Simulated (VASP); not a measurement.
# C: core levels, initial state

C, P6_3/mmc (no. 194), 4 atoms in the cell. LDA, core levels, initial state; PAW potentials C (LDA set).

## Input

INCAR:
```
SYSTEM = C
  GGA = CA
  PREC = Accurate
  ENCUT = 1000
  EDIFF = 1E-8
  LREAL = .False.
  LASPH = .True.
  ALGO = Normal
  NELM = 120
  LWAVE = .False.
  LCHARG = .False.
  ISMEAR = 0
  SIGMA = 0.02
  ICORELEVEL = 1
  KPAR = 4
```

KPOINTS:
```
Automatic mesh
0
Gamma
  18 18 6
  0 0 0
```

POSCAR:
```
C
1.0
    2.4610000000      0.0000000000      0.0000000000
   -1.2305000000      2.1312885187      0.0000000000
    0.0000000000      0.0000000000      6.7080000000
C
4
Direct
    0.0000000000      0.0000000000      0.2500000000
    0.0000000000      0.0000000000      0.7500000000
    0.3333333333      0.6666666667      0.2500000000
    0.6666666667      0.3333333333      0.7500000000
```

Commands:
```
cat potpaw_LDA.64/C/POTCAR > POTCAR
mpirun -np 4 vasp_std > vasp.out
```

## Result

Core levels:

| Atoms | Below the reference (eV) | Shift (eV) |
|---|---|---|
| C1, C2 | 262.86 | 0.00 |
| C3, C4 | 262.82 | -0.04 |

Levels are counted from the Fermi level; shells: C 1s.

Limits: Levels are depths of C 1s below the Fermi level.

VASP 6.6.1 took 28 s on 4 cores (AMD EPYC 7R13 (Zen 3)), a shared host.
